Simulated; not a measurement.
# In₃As: from a trial structure to a relaxed crystal

The calculation used DFT PBE, scalar-relativistic, plane waves, PAW. Cutoff 420 eV, Γ-centred k mesh, Gaussian smearing, no spin polarisation in the final step.

This is the end of a relaxation of cell and atoms.

```yaml
crystal:
  lattice:
    - [5.18166, 0.00000, 0.00000]
    - [-2.59083, 4.48745, 0.00000]
    - [0.00000, 0.00000, 9.45313]
  atoms:
    - { symbol: In, position: [0.00000, 0.00000, 0.25000] }
    - { symbol: In, position: [0.00000, 0.00000, 0.75000] }
    - { symbol: In, position: [0.33333, 0.66667, 0.57144] }
    - { symbol: In, position: [0.66667, 0.33333, 0.07144] }
    - { symbol: In, position: [0.33333, 0.66667, 0.92856] }
    - { symbol: In, position: [0.66667, 0.33333, 0.42856] }
    - { symbol: As, position: [0.33333, 0.66667, 0.25000] }
    - { symbol: As, position: [0.66667, 0.33333, 0.75000] }
```

Energies over the elements count from the elements' standard structures at the same level, with no empirical corrections.

**Question.** What space group does it have?

**Answer.** P6_3/mmc (No. 194). Conventional cell: a = 5.182 Å, c = 9.453 Å. In on Wyckoff site b (2 atoms of the primitive cell) is coordinated by 3 As at 2.99 Å and 6 In at 3.43 Å; In on Wyckoff site f (4 atoms of the primitive cell) has 1 As at 3.04 Å, 7 In at 3.28–3.43 Å and 3 As at 3.43 Å; around As lie 5 In at 2.99–3.04 Å and 6 In at 3.43 Å.

**Question.** How far does it lie from the elements in energy?

**Answer.** 0.11 eV/atom.

**Question.** Is it a metal?

**Answer.** Yes, bands cross the Fermi level on the 12×12×4 mesh.

The final run used a 12×12×4 mesh on its 8-atom cell and 0.10 eV smearing. The k mesh leaves about 4 meV/atom of noise in metals. The cell came from a trial start, so In₃As may not exist in this structure.

Cost: 3 runs of about 3.7 core-minutes in all, on Intel Xeon 6975P-C (Granite Rapids) (shared hosts).